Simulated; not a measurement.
# Cd$_{2}$Hg from its elements: all-electron against pseudopotential results

```xyz
3
Lattice="-2.0145 2.0145 4.4122 2.0145 -2.0145 4.4122 2.0145 2.0145 -4.4122" Properties=species:S:1:pos:R:3 pbc="T T T"
Cd    0.0000    0.0000    2.9451
Cd    0.0000    0.0000    5.8793
Hg    0.0000    0.0000    0.0000
```

The cell comes from a relaxation on PAW files under the same functional, begun from a database entry that needn't be the ground state.

Computed with an electronic-structure code; functional PBE, scalar-relativistic. Settings: a Γ-centred 13×13×13 k mesh, Fermi–Dirac smearing of 0.05 eV, no spin polarisation. Methods: LAPW: all electrons, basis error target 0.5 meV/atom; PAW: frozen-core files, cutoff 420 eV; crystal datasets: all electrons, by PAW datasets that the program makes for each cell.

The elements are taken as Cd hcp, Hg alpha-Hg, each relaxed on PAW files under the same functional and computed by the same method as the compound; zero-point and thermal terms are left out.

Spin–orbit coupling is left out, which matters for the heavy atoms.

(1) Give the formation energy by each method, with the residual pressure at this cell and the LAPW gap.

(2) Give the LAPW value for one formula unit in kJ/mol.

Answers

(1) 

| method | ΔE(formation) (eV/atom) | P at this cell (GPa) | gap (eV) |
| --- | --- | --- | --- |
| LAPW | -0.004 | 0.01 | 0.00 |
| PAW | -0.003 | 0.01 | – |
| crystal datasets | -0.004 | 0.01 | – |

(2) -0.004 eV/atom × 3 atoms × 96.485 kJ/(mol·eV) = -1.2 kJ/mol, at zero temperature and without zero-point motion.

Cost: 3 timed runs behind this (inputs of 3 atoms) took 29 s to 3 min of wall time each, on one thread of Intel Xeon Platinum 8259CL (Skylake/Cascade Lake). Launch command: `dft run input.yaml --threads 1 --pin off --max-ram 3072MiB --backend cpu --events-out ev --progress --plain --runs-dir out`. The hosts were shared, so the times are rough. The program was a development build.
